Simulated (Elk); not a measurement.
# NaI (P4/mmm) in Elk: notebook, part 2 of 2

Elk 11.2.3 (patched build). Earlier steps stand in the parts before.

### 3 Band structure, PBE

Input file elk.in:

```
tasks
  0
  21

xctype
  20

rgkmax
  10.0

gmaxvr
  20.0

lmaxapw
  10

lmaxo
  8

nrmtscf
  1.5

nxlo
  2

lorbcnd
  .true.

nempty
  8

epspot
  1e-06

epsengy
  1e-05

maxscl
  120

stype
  3

swidth
  0.001837466

solscf
  1.5

tforce
  .true.

plot1d
  8 80
  0.0 0.0 0.0
  0.0 0.5 0.0
  0.5 0.5 0.0
  0.0 0.0 0.0
  0.0 0.0 0.5
  0.0 0.5 0.5
  0.5 0.5 0.5
  0.0 0.0 0.5

sppath
  './'

avec
  8.21229620335 0.00000000000 0.00000000000
  0.00000000000 8.21229620335 0.00000000000
  0.00000000000 0.00000000000 8.54689111098

atoms
  2
  'Na.in'
  1
  0.0000000000 0.0000000000 0.0000000000   0.000 0.000 0.000
  'I.in'
  1
  0.5000000000 0.5000000000 0.0000000000   0.000 0.000 0.000

ngridk
  6 6 6
```

Input file Na.in:

```
 'Na'                                       : spsymb
 'sodium'                                   : spname
  -11.0000                                  : spzn
   41907.78703                              : spmass
  0.603023E-06    2.2000    58.8298    400    : rminsp, rmt, rmaxsp, nrmt
   5                                        : nstsp
   1   0   1   2.00000  T                   : nsp, lsp, ksp, occsp, spcore
   2   0   1   2.00000  F
   2   1   1   2.00000  F
   2   1   2   4.00000  F
   3   0   1   1.00000  F
   1                                        : apword
    0.1500   0  F                           : apwe0, apwdm, apwve
   0                                        : nlx
  5    : nlorb
   0   2                                    : lorbl, lorbord
    0.1500   0  F                           : lorbe0, lorbdm, lorbve
    0.1500   1  F
   1   2                                    : lorbl, lorbord
    0.1500   0  F                           : lorbe0, lorbdm, lorbve
    0.1500   1  F
   0   2                                    : lorbl, lorbord
    0.1500   0  F                           : lorbe0, lorbdm, lorbve
   -2.0701   0  T
   1   2                                    : lorbl, lorbord
    0.1500   0  F                           : lorbe0, lorbdm, lorbve
   -1.0571   0  T
   2   2
    0.3000   0  F
    0.3000   1  F
```

Input file I.in:

```
 'I'                                        : spsymb
 'iodine'                                   : spname
  -53.0000                                  : spzn
   231332.6972                              : spmass
  0.274721E-06    2.6000    38.8784    600    : rminsp, rmt, rmaxsp, nrmt
  17                                        : nstsp
   1   0   1   2.00000  T                   : nsp, lsp, ksp, occsp, spcore
   2   0   1   2.00000  T
   2   1   1   2.00000  T
   2   1   2   4.00000  T
   3   0   1   2.00000  T
   3   1   1   2.00000  T
   3   1   2   4.00000  T
   3   2   2   4.00000  T
   3   2   3   6.00000  T
   4   0   1   2.00000  T
   4   1   1   2.00000  T
   4   1   2   4.00000  T
   4   2   2   4.00000  F
   4   2   3   6.00000  F
   5   0   1   2.00000  F
   5   1   1   2.00000  F
   5   1   2   3.00000  F
   1                                        : apword
    0.1500   0  F                           : apwe0, apwdm, apwve
   0                                        : nlx
   5                                        : nlorb
   0   2                                    : lorbl, lorbord
    0.1500   0  F                           : lorbe0, lorbdm, lorbve
    0.1500   1  F
   1   2                                    : lorbl, lorbord
    0.1500   0  F                           : lorbe0, lorbdm, lorbve
    0.1500   1  F
   2   2                                    : lorbl, lorbord
    0.1500   0  F                           : lorbe0, lorbdm, lorbve
    0.1500   1  F
   2   2                                    : lorbl, lorbord
    0.1500   0  F                           : lorbe0, lorbdm, lorbve
   -1.8184   0  T
   0   2                                    : lorbl, lorbord
    0.1500   0  F                           : lorbe0, lorbdm, lorbve
   -0.6456   0  T
```

Potentials or basis: APW+lo converged.

Started as:

```sh
$ OMP_NUM_THREADS=4 elk
```

INFO.OUT:

```text
┌─────────────────────────┐
│ Elk code version 11.2.3 │
└─────────────────────────┘

All units are atomic (Hartree, Bohr, etc.)

┌─────────────────────────────────────────────────┐
│ Ground-state run starting from atomic densities │
└─────────────────────────────────────────────────┘

Lattice vectors :
   8.212296203       0.000000000       0.000000000
   0.000000000       8.212296203       0.000000000
   0.000000000       0.000000000       8.546891111

Reciprocal lattice vectors :
  0.7650948226       0.000000000       0.000000000
   0.000000000      0.7650948226       0.000000000
   0.000000000       0.000000000      0.7351427818

Unit cell volume      :    576.4177973
Brillouin zone volume :   0.4303305946

Muffin-tin inner radius fraction :   0.1000000000E-01

Nuclei treated as point charges

Species : 1 (Na)
 parameters loaded from : Na.in
 name : sodium
 nuclear charge    :   -11.00000000
 electronic charge :    11.00000000
 atomic mass :    41907.78703
 muffin-tin radius :    2.200000000
 number of radial points in muffin-tin :    597
 inner part over the whole radius :   0.9974616093E-02
 number on inner part of muffin-tin    :    420
[... 196 lines left out ...]
 electron entropic           :    -0.39842916373729E-11
 total energy                :     -7167.2295000364
[... 9 lines left out ...]
Charges :
 core                        :    38.00000000
 valence                     :    26.00000000
 interstitial                :    3.035365674
 muffin-tins (core leakage)
  species : 1 (Na)
   atom 1                    :    10.02495440     ( -0.3368542547E-06)
  species : 2 (I)
   atom 1                    :    50.93967992     (  0.2234034783E-03)
 total in muffin-tins        :    60.96463433
 total calculated charge     :    63.99977987
 total charge                :    64.00000000
 error                       :   0.2201298886E-03

RMS change in Kohn-Sham potential (target) :   0.1114120435E-07 (  0.1000000000E-05)
Absolute change in total energy (target)   :   0.5186688213E-05 (  0.1000000000E-04)

Convergence targets achieved

┌──────────────────┐
│ Loop number : 17 │
└──────────────────┘

Energies :
 Fermi                       :     0.35204303070424E-01
 sum of occupied eigenvalues :     -4341.5982465337
 electron kinetic            :      7339.3737598503
 core electron kinetic       :      7099.2817769806
 Coulomb                     :     -14313.802157167
 Coulomb potential           :     -11429.422516095
 nuclear-nuclear             :     -537.28665511749
 electron-nuclear            :     -16129.342745140
 Madelung                    :     -8599.0908991199
 xc potential                :     -251.54949028886
 exchange                    :     -189.54505116431
 correlation                 :     -3.2560518182668
 electron entropic           :    -0.39842916373729E-11
 total energy                :     -7167.2295002997
[... 9 lines left out ...]
Charges :
 core                        :    38.00000000
 valence                     :    26.00000000
 interstitial                :    3.035365690
 muffin-tins (core leakage)
  species : 1 (Na)
   atom 1                    :    10.02495440     ( -0.3368542534E-06)
  species : 2 (I)
   atom 1                    :    50.93967991     (  0.2234034787E-03)
 total in muffin-tins        :    60.96463431
 total calculated charge     :    63.99977987
 total charge                :    64.00000000
 error                       :   0.2201298888E-03

┌──────────────────────────────┐
│ Self-consistent loop stopped │
└──────────────────────────────┘

Warning : core states of species 2 leak from the muffin-tin :   0.2234034787E-03

Wrote STATE.OUT

Warning : forces can be off the total's slope at a low rgkmax or by a GGA

Forces :
 species :    1 (Na)
  atom :    1
   Hellmann-Feynman          :     0.00000000    0.00000000    0.00000000
   IBS                       :    -0.00000000    0.00000000    0.00000000
   total force               :     0.00000000    0.00000000    0.00000000
   total magnitude           :     0.00000000
 species :    2 (I)
  atom :    1
   Hellmann-Feynman          :     0.00000000    0.00000000    0.00000000
   IBS                       :     0.00000000    0.00000000    0.00000000
   total force               :     0.00000000    0.00000000    0.00000000
   total magnitude           :     0.00000000
```

stdout:

```text
┌─────────────────────────────────┐
│ Elk code version 11.2.3 started │
└─────────────────────────────────┘

Info(readinput): the functional depends on the density's gradient
 twice the muffin-tin radial points are taken where nrmtscf is not given

┌──────────────────┐
│ Current task : 0 │
└──────────────────┘

┌───────────────────┐
│ Current task : 21 │
└───────────────────┘

Info(bandstr):
 Band structure plot written to BAND_Sss_Aaaaa.OUT
 for all species and atoms

 Columns in the file are :
  distance, eigenvalue, total atomic character, l character (l = 0...3)

 Fermi energy is at zero in plot

 Vertex location lines written to BANDLINES.OUT

┌──────────────────┐
│ Elk code stopped │
└──────────────────┘
```

BANDLINES.OUT:

```text
0.000000000      -3.222512010
   0.000000000       2.023310936

  0.3825474113      -3.222512010
  0.3825474113       2.023310936

  0.7650948226      -3.222512010
  0.7650948226       2.023310936

   1.306098560      -3.222512010
   1.306098560       2.023310936

   1.673669951      -3.222512010
   1.673669951       2.023310936

   2.056217362      -3.222512010
   2.056217362       2.023310936

   2.438764774      -3.222512010
   2.438764774       2.023310936

   2.979768511      -3.222512010
   2.979768511       2.023310936
```

It took 1.9 min on 4 threads of Arm Neoverse N1, shared host; peak memory 0.45 GiB.

These settings aren't checked as converged: the numbers below hold their error.

What came out:

```yaml
Free_energy: -195030.2502 eV
Band_gap_on_the_k_mesh: 3.10 eV, indirect (least direct gap 3.54 eV)
Band_gap_along_the_path: 3.10 eV, indirect (least direct gap 3.54 eV)
```

Caveat: with lmaxo under 10 this program's forces and energies of distorted or low-symmetry cells aren't converged; spin-orbit coupling is left out, which moves the levels of the heavy elements; some core charge leaks from the spheres.

### 4 Band structure, PBE

Edit elk.in of step 3 so:

```diff
@@ -3,2 +3,5 @@
   21
+  33
+  43
+  53
 
@@ -47,3 +50,3 @@
 solscf
-  1.5
+  3
 
@@ -62,2 +65,12 @@
   0.0 0.0 0.5
+
+plot3d
+  0 0 0
+  1 0 0
+  0 1 0
+  0 0 1
+  22 22 23
+
+tshift
+  .false.
```

Na.in is that of step 3.

I.in is that of step 3.

Started as:

```sh
$ OMP_NUM_THREADS=4 elk
```

It took 2.9 min on 4 threads of Arm Neoverse N1, shared host; peak memory 0.45 GiB.

These settings aren't checked as converged: the numbers below hold their error.

Results:

```
Free energy             : -193284.8628 eV
Band gap on the k mesh  : 3.22 eV, indirect (least direct gap 3.63 eV)
Band gap along the path : 3.23 eV, indirect (least direct gap 3.63 eV)
```

Caveat: with lmaxo under 10 this program's forces and energies of distorted or low-symmetry cells aren't converged; spin-orbit coupling is left out, which moves the levels of the heavy elements; some core charge leaks from the spheres.

### 5 Band structure, PBE

Edit elk.in of step 4 so:

```diff
@@ -3,5 +3,2 @@
   21
-  33
-  43
-  53
 
@@ -50,3 +47,3 @@
 solscf
-  3
+  100
 
@@ -65,12 +62,2 @@
   0.0 0.0 0.5
-
-plot3d
-  0 0 0
-  1 0 0
-  0 1 0
-  0 0 1
-  22 22 23
-
-tshift
-  .false.
```

Na.in is that of step 4.

I.in is that of step 4.

Started as:

```sh
$ OMP_NUM_THREADS=4 elk
```

Wall time 2.1 min (4 threads of Arm Neoverse N1, shared host); peak memory 0.45 GiB.

These settings aren't checked as converged: the numbers below hold their error.

What came out:

```yaml
Free_energy: -192721.9373 eV
Band_gap_on_the_k_mesh: 3.27 eV, indirect (least direct gap 3.62 eV)
Band_gap_along_the_path: 3.27 eV, indirect (least direct gap 3.62 eV)
```

Caveat: with lmaxo under 10 this program's forces and energies of distorted or low-symmetry cells aren't converged; spin-orbit coupling is left out, which moves the levels of the heavy elements; some core charge leaks from the spheres.
